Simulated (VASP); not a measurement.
The system is ZrCu2.

```
CELL_PARAMETERS angstrom
3.72909 0.00000 0.00000
0.00000 3.72909 0.00000
0.00000 0.00000 3.67200
ATOMIC_POSITIONS crystal
Zr 0.00000 0.00000 0.00000
Cu 0.50000 0.50000 0.00000
Cu 0.00000 0.00000 0.50000
```

The cell was built by a generator and needn't be a form met in nature.

```yaml
Program: VASP 6.6.1
Task: relaxation of cell and atoms
Functional: LDA
Potentials_or_basis: VASP PAW LDA potentials, release 64 (Zr_sv, Cu)
Cutoff: 600 eV
k_mesh: 7 × 7 × 7
Occupations: methfessel-paxton, width 0.1 eV
Spin: no spin polarisation
```

At the start: pressure 54.9 GPa; volume 17.02 Å³/atom.

**Question.** How do energy, volume and symmetry change on relaxing?

**Answer.** Over 9 steps the energy falls by 2108.9 meV/atom and the volume is 21.36 Å³/atom (+25.5 %); space group P4/mmm (No. 123, to 0.05 Å).

The path:
| step | energy change (eV) | largest force (eV/Å) | pressure (GPa) | volume (Å³) |
| --- | --- | --- | --- | --- |
| 1 | 0.0000 | 0.0000 | 54.93 | 51.06 |
| 2 | -3.3246 | 0.0000 | -19.40 | 92.98 |
| 3 | -6.1895 | 0.0000 | -5.86 | 71.51 |
| 4 | -6.2166 | 0.0000 | -5.00 | 70.60 |
| 5 | -6.2390 | 0.0000 | -3.75 | 68.90 |
| 6 | -6.3267 | 0.0000 | -0.25 | 64.46 |
| 7 | -6.3268 | 0.0000 | -0.15 | 64.26 |
| 8 | -6.3267 | 0.0000 | -0.04 | 64.16 |
| 9 | -6.3267 | 0.0000 | 0.08 | 64.08 |

Final structure:
```xyz
3
Lattice="3.5744 0.0000 0.0000 0.0000 3.5744 0.0000 0.0000 0.0000 5.0154" Properties=species:S:1:pos:R:3 pbc="T T T"
Zr    0.0000    3.5744    5.0154
Cu    1.7872    1.7872    0.0000
Cu    0.0000    0.0000    2.5077
```

Caveat: the volume moved by over 15 % at a fixed basis, so the end points are rough.

Cost: the LDA cell relaxation behind this (3 atoms in its input) needed 2.6 min (wall time) on one MPI rank of Intel Xeon 6975P-C (Granite Rapids). Launch command: `mpirun -np 1 vasp_std > vasp.out`. The host was shared with other jobs.
